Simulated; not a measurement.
An input:

```yaml
crystal:
  lattice:
    - [-1.966674613, 1.966674613, 1.966674613]
    - [1.966674613, -1.966674613, 1.966674613]
    - [1.966674613, 1.966674613, -1.966674613]
  atoms:
    - { symbol: Tl, position: [0.0, 0.0, 0.0] }
hamiltonian:
  xc: revpbe
  pseudopotentials:
    kind: paw
    paw:
      Tl: "pseudopotentials/Tl.paw"
basis:
  ecutwfc: 420
  fft_grid_basis: typed
kpoints:
  mp_grid: { grid: [12, 12, 12], shift: [0, 0, 0] }
magnetization:
  spin_polarized: false
scf:
  occupations: { method: fermi_dirac, width: 0.1 }
  lower_state_search: "off"
output:
  stress: true
```

Output

```
Engine: dft, aarch64-unknown-linux-gnu
Pseudopotentials: kind: paw
Pseudopotential: Tl, paw, valence charge 13, recommended cutoff 420 eV (normal) 
Functional definition: revPBE
  parameter kappa = 1.245
  parameter beta = 0.06672455060314922
  exchange = pbe_x(kappa = kappa, mu = beta*pi^2/3)
  correlation = pbe_c(beta = beta)
Crystal: 1 atoms, lattice volume = 30.427 Å³
Basis set: ecut = 420 eV, 603 PW (Γ)
Bands: 11, of which v1, the nominal top of the filled ones, is band 7 counted from 1 (6 counted from 0)
Symmetry: 48 space group operations
Space group: Im-3m (ITA 229), of the structure as read, at distance tolerance 3.1e-5 Å
k-points: 72 of 1728
Non-local potential: Tl, projectors of the file, l = 0: 2, l = 1: 2, l = 2: 2, l = 3: 1
PAW form: soft (Blöchl's): semilocal exchange-correlation on the pseudo side does not see the compensation charge
PAW frozen core: Tl, regenerated for the run's functional, and the local potential with it (the file was generated under x = pbe(κ = 0.804, μ = 0.2195149727645171), c = pbe(β = 0.06672455060314922))
PAW one-centre angular grid: Tl, 590 points (default); XC on 64 Gauss nodes
Initial density: superposition of atomic densities (neutral atoms: chi_scale 0, normalization atom), corrected by the library's trained network
Initial wavefunctions: pseudopotential atomic-orbital guess
Functional: x = revpbe(κ = 1.245, μ = 0.2195149727645171), c = pbe(β = 0.06672455060314922)
SCF iter   1: F=—  HF=-11454.792790 eV  |F-HF|=—  |Δ(HF+E_count)|=         —  Δρ=1.21e-3  dr2=4.92e-4  ethr=1.77e-3  ⟨swp⟩=5.4  Hψ=4958  notcnv=0
SCF iter   2: F=—  HF=-11454.792172 eV  |F-HF|=—  |Δ(HF+E_count)|=   6.18e-4  Δρ=6.05e-4  dr2=8.20e-5  ethr=3.79e-6  ⟨swp⟩=2.2  Hψ=1784  notcnv=0
SCF iter   3: F=—  HF=-11454.792152 eV  |F-HF|=—  |Δ(HF+E_count)|=   2.02e-5  Δρ=9.47e-5  dr2=2.29e-6  ethr=6.30e-7  ⟨swp⟩=2.2  Hψ=1175  notcnv=0
SCF iter   4: F=—  HF=-11454.792153 eV  |F-HF|=—  |Δ(HF+E_count)|=   1.33e-6  Δρ=3.63e-5  dr2=2.05e-7  ethr=1.76e-8  ⟨swp⟩=2.0  Hψ=1210  notcnv=0
iter 5 did not close the SCF: its close was put off for the readings that it lacked (scf_convergence_deferred on its scf_iter line)
SCF iter   5: F=-11454.792154 eV  HF=-11454.792154 eV  |F-HF|=2.52e-9  |Δ(HF+E_count)|=   5.49e-7  Δρ=8.15e-6  dr2=1.96e-8  ethr=1.57e-9  ⟨swp⟩=2.7  Hψ=1280  notcnv=0
SCF iter   6: F=-11454.792154 eV  HF=-11454.792154 eV  |F-HF|=3.66e-10  |Δ(HF+E_count)|=   6.42e-9  Δρ=2.49e-6  dr2=1.41e-9  ethr=1.51e-10  ⟨swp⟩=1.2  Hψ=2341  notcnv=0
SCF 1 converged in 6 iterations: F = -11454.792154 eV  dr2 = 1.41e-9
SCF converged after 6 iterations
Free energy (F): -11454.792154 eV
Harris-Foulkes:  -11454.792154 eV  (|F-HF|=3.66e-10)
Internal energy: -11454.772142 eV  (E = F + TS)
E sigma→0 (E₀):  -11454.782148 eV
Entropy (-TS):   -0.020012 eV (-20.012 meV/atom)
Fermi energy:    9.644600 eV
--- Per-component energies (eV) ---
  E_band       = -1.495132
  E_kinetic    = 333.551199
  E_local      = -910.293852  (includes V_loc(G=0)·N_el)
  E_nonlocal   = 316.894563
  E_hartree    = 336.315352
  E_xc         = -231.002573
  E_vxc        = -141.867871  (∫ρ·V_xc dr)
  E_paw        = -10174.520557  (= ΣΔE_a)
  E_vpaw       = -272.409576  (= ΣTr[D̂ρ^β])
  E_aug_tail   = 0.000034  (compensation charges beyond the density's cutoff)
  E_ewald      = -1125.786190
  E_core_change = 0.069881  (= ΣΔE_core)
  E_smearing   = -0.020012  (= −TS)
  E_closure    = 0.000000  (closes the sum)
  Σ components = -11454.792154   (vs F -11454.792154, Δ=0.00e0)
--- Stress (GPa, compression-positive) ---
        2.222810       0.000000      -0.000000
       -0.000000       2.222810      -0.000000
       -0.000000      -0.000000       2.222810
  P = ⅓ Tr σ = 2.2228 GPa (22.228 kbar)
```

Timing: the revPBE equation of state behind this needed 0.81 s of wall time on 2 threads (processor not recorded). The program was a development build.
